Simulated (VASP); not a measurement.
GeH, 4 atoms in the cell. Symmetry: P-3m1, No. 164, trigonal system. Conventional cell: a = 3.970 Å, b = 3.970 Å, c = 5.540 Å, α = 90.00°, β = 90.00°, γ = 120.00°. Ge (site symmetry 3m) is surrounded by 1 H at 1.56 Å. Around H (site symmetry 3m) lie 1 Ge at 1.56 Å. Measurements of this composition are mostly on another form, of space group No. 186.

| Quantity | Value |
| --- | --- |
| Program | VASP 6.6.1 |
| Task | relaxation of cell and atoms |
| Functional | vdW-DF-cx |
| Potentials or basis | VASP PAW PBE potentials, release 64 (Ge_d, H) |
| Cutoff | 600 eV |
| k mesh | 9 × 9 × 6 |
| Occupations | gaussian, width 0.05 eV |
| Spin | no spin polarisation |
| Further INCAR settings | ALGO = Fast; EDIFF = 1e-06; IBRION = 2; EDIFFG = -0.01; NSW = 60; ISIF = 3 |

Potentials or basis: VASP PAW PBE potentials, release 64 (Ge_d, H).

Launch:

```console
$ cat potpaw_PBE.64/Ge_d/POTCAR potpaw_PBE.64/H/POTCAR > POTCAR
$ mpirun -np 1 vasp_std > vasp.out
```

Hardware: 1 thread of AMD EPYC 7R43 64-Core Processor (Zen 3), on a shared host.

Task: How long does it take, and how much memory?

Result: Wall time 56 min on 1 thread of AMD EPYC 7R43 64-Core Processor (Zen 3) (shared host), peak memory 0.52 GiB. Counts: scf iterations 240, k points 62, ion steps 36.
